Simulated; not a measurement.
Method: r2SCAN, no spin polarisation; PAW, plane waves to 500 eV, 5×5×4 Γ-centred mesh, fermi-dirac occupations (width 0.1 eV), atoms fixed.

Computed maps in the lattice plane spanned by a (left to right, 4.65 Å, 14 points from zero) and b (bottom to top, 4.67 Å, 14 points from zero), 120° apart, at height 0.244 along c. The fields are smooth PAW ones with compensation charges, not the true ones near nuclei.

Valence density. Digits on a logarithmic scale: 0 up to 0.03 e/Å³, each further digit a factor of 1.6, 9 from 1.3 e/Å³ up:
```
99997545666546
99997544543358
99985445543469
99754567764579
76544689975567
44346999975455
33358999975444
54469999854555
65579997545787
75567765458999
75455443579999
64554434699999
56776445799996
68997545789865
```

Problem. The cell is Al2O3. Which atoms lie within 0.2 Å of this plane, and where (fractions of a and b)?

Solution. O at (0.44, 0.50), O at (0.79, 0.17), O at (0.09, 0.87). The whole cell:
```
Al O
1.0
     4.64782   -0.00245    0.00241
    -2.32603    4.04795    0.00256
     0.00361   -2.69385    4.24986
Al O
4 6
Direct
  0.36188 0.72412 0.05073
  0.21459 0.36095 0.46553
  0.65199 0.27808 0.92473
  0.86164 0.71545 0.57542
  0.52634 0.43229 0.70278
  0.22515 0.79649 0.77417
  0.98395 0.23509 0.79076
  0.44429 0.49676 0.24382
  0.79167 0.16937 0.24876
  0.08617 0.86801 0.26843
```

Origin: a known structure type with other elements, at an estimated volume, so it need not be a known compound. Caveats: atoms or cell far from equilibrium.

Time and hardware: the run behind this (10 atoms in its input) needed 2.4 min (wall time) on one thread (processor not recorded). The program was a development build.
